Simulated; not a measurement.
# NaTa: from a trial structure to a relaxed crystal

All numbers below come from DFT PBE, scalar-relativistic, plane waves, PAW. Cutoff 420 eV, Γ-centred k mesh, Gaussian smearing, no spin polarisation in the final step.

This is the end of a relaxation of cell and atoms.

```
Na Ta
1.0
     4.86248    0.00000    0.00000
    -2.43124    4.21103    0.00000
     0.00000    0.00000    3.84883
Na Ta
2 2
Cartesian
  0.0000 0.0000 0.0000
  0.0000 0.0000 1.9244
  0.0000 2.8074 0.9622
  2.4312 1.4037 2.8866
```

The zero of energy is the elements' standard structures at the same level; no fitted shifts are applied.

(1) What space group does it have?

(2) How far does it lie from the elements in energy?

(3) Is it a metal?

Answers

(1) P6_3/mmc (No. 194). Conventional cell: a = 4.862 Å, c = 3.849 Å. Na has 2 Na at 1.92 Å; Ta is coordinated by 6 Na at 2.97 Å and 6 Ta at 3.40 Å.

(2) 2.10 eV/atom.

(3) Yes, bands cross the Fermi level on the 12×12×12 mesh.

The final run used a 12×12×12 mesh on its 4-atom cell and 0.10 eV smearing. The k mesh leaves about 4 meV/atom of noise in metals. Spin–orbit coupling is left out. The cell came from a trial start, so NaTa may not exist in this structure.

Cost: 3 runs of about 1.2 core-minutes in all, on Intel Xeon Platinum 8259CL (Skylake/Cascade Lake) (shared hosts).